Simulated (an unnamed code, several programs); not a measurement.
LaAs (zincblende), relaxed with r2SCAN in the unnamed code (plane waves, PAW): the symmetry is F-43m (No. 216, cubic); a = 6.800 Å in the conventional setting, 39.31 Å³ an atom. La is surrounded by 4 As at 2.94 Å; As is surrounded by 4 La at 2.94 Å. The cell was then scaled with its shape and fractional coordinates held. No spin polarisation and no zero-point or thermal motion; the cell was built from a prototype and may be hypothetical.

| V (Å³/atom) | E (meV/atom) |
| --- | --- |
| 36.950 | 21.64 |
| 39.309 | 0.00 |
| 40.488 | 4.69 |
| 41.667 | 17.89 |

Task: Pass a cubic E = c₀ + c₁u + c₂u² + c₃u³, with u = V − 39.603 Å³, through these points.

Result: c₀ = 0.30, c₁ = +2.035, c₂ = 3.430, c₃ = -0.1391 (meV and Å³).

Task: Where is the minimum, and what bulk modulus follows?

Result: dE/du = 0 at u = -0.292, so V₀ = 39.31 Å³. B = V₀ d²E/dV² = 39.31 × (2c₂ + 6c₃u) = 39.31 × 7.104 = 279 meV/Å³, and 1 meV/Å³ is 0.16022 GPa: 45 GPa. A third-order Birch-Murnaghan fit to all five points gives 39.31 Å³ and 44 GPa.

Task: Predict the energy and the pressure at the withheld volume, 38.129 Å³.

Result: With u = -1.474: E ≈ 5.20 meV and P = −dE/dV ≈ +1.44 GPa. The run gives 5.15 meV and, from its stress, +1.43 GPa.

Cost: 5 of the runs behind this (r2SCAN single point; inputs of 2 atoms) took 3.1 to 3.2 s of wall time each (median 3.1 s), on 2 threads of Arm Neoverse V1. Launch command: `dft run input.yaml --threads 2 --pin off --max-ram 2764MiB --backend cpu --events-out ev --progress --plain --runs-dir out`. The hosts were shared, so the times are rough. The unnamed code was a development build.
